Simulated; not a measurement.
Electronic bands of the W (1 0 0) slab, simulated with the program.

Miller indices refer to the conventional cell of Im-3m (No. 229), a = 3.184 Å, b = 3.184 Å, c = 3.184 Å, α = 90.00°, β = 90.00°, γ = 90.00°.

The slab has 7 planes, was cut to end in W at the top (+c) and W at the bottom, and its atoms stand where a relaxation without spin-orbit coupling left them. Listed are levels within 1.2 eV of the Fermi level, the 22 nearest at most. Weights are Löwdin projections on the datasets' atomic orbitals, as shares of the full norm: they are low for levels that spill into the vacuum or into shells that a dataset lacks. Two planes next to each face count as outer, 4 of 7 in all, so a level spread evenly over the slab has a weight near 0.57.

```
W
1.0
     3.18355    0.00000    0.00000
     0.00000    3.18355    0.00000
     0.00000    0.00000   24.55065
W
7
Direct
  0.50000 0.50000 0.31191
  0.00000 0.00000 0.36953
  0.50000 0.50000 0.43577
  0.00000 0.00000 0.50000
  0.50000 0.50000 0.56423
  0.00000 0.00000 0.63047
  0.50000 0.50000 0.68809
```

Method: DFT PBE, scalar-relativistic, plane waves, PAW.

Settings: cutoff 420 eV, Γ-centred mesh 11×11×1 on the computed 7-atom cell, Gaussian smearing of 0.10 eV; no spin polarisation. A dipole correction removes the field between periodic images along c.

Run with
```bash
dft run input.yaml --threads 2 --pin off --max-ram 5632MiB --backend cpu --events-out ev --progress --plain --runs-dir out
```

66 s on 2 threads of Arm Neoverse V1, on a shared host, peak memory 0.78 GiB

Levels at X (0.500, 0.000), in eV from the Fermi level, with weights (averaged over levels within 1.5 meV, which needn't be degenerate by symmetry):
```tsv
level	outer two planes of both faces
-1.119	0.74
-0.717	0.60
-0.554	0.58
-0.345	0.42
-0.137	0.46
0.585	0.42
0.638	0.34
0.964	0.46
```

Levels at Γ (0.000, 0.000), in eV from the Fermi level, with weights (averaged over levels within 1.5 meV, which needn't be degenerate by symmetry):
```
 level  levels within 1.5 meV  outer two planes of both faces
-1.108                      2                            0.10
-1.033                      1                            0.42
-0.985                      2                            0.48
-0.642                      1                            0.80
-0.539                      2                            0.84
-0.497                      1                            0.56
-0.255                      1                            0.92
-0.210                      1                            0.90
-0.035                      2                            0.72
 0.201                      1                            0.58
 0.980                      2                            0.62
 1.095                      1                            0.84
```

Levels at M (0.500, 0.500), in eV from the Fermi level, with weights (averaged over levels within 1.5 meV, which needn't be degenerate by symmetry):
| level | levels within 1.5 meV | outer two planes of both faces |
| --- | --- | --- |
| -0.342 | 2 | 0.54 |

Bands cross the Fermi level. With 7 planes the outer ones are most of the slab, so weights don't single out surface states. The work function of the top face is 4.11 eV. In a slab this thin the states of the two faces can couple and split. Spin-orbit coupling is left out, which matters for the bands of heavy elements.
